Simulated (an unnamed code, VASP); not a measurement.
## Two plane-wave programs on MgI2

```
Mg I
1.0
     4.20059    0.00000    0.00000
    -2.10029    3.63781    0.00000
     0.00000    0.00000   32.00000
Mg I
1 2
Cartesian
  0.0000 0.0000 16.0000
  0.0000 2.4252 17.8437
  0.0000 2.4252 14.1563
```

Change from the starting cell: biaxial strain +0.040, atoms relaxed.

Alike in both runs: task relaxation of the atoms; functional PBE; dispersion D3(BJ); k mesh 6 × 6 × 1; occupations gaussian, width 0.02 eV; no spin polarisation.

|  | VASP | unnamed code |
| --- | --- | --- |
| version | VASP 6.6.1 | unnamed code |
| potentials or method | VASP PAW PBE potentials, release 64 (Mg, I) | scalar-relativistic, plane waves, PAW |
| plane-wave cutoff (eV) | 520 | 420 |
| valence electrons in the cell | 16 | 44 |

|  | VASP | unnamed code | unnamed code less VASP |
| --- | --- | --- | --- |
| gap on the k mesh at the Fermi level, each at its own relaxed structure (eV) | 2.91 | 2.93 | +0.018 |

The two sets of potentials don't hold the same shells in valence. The unnamed code warned: «stress_scf_threshold_loose».

Caveats: spin-orbit coupling is left out, which moves the levels of the heavy elements.
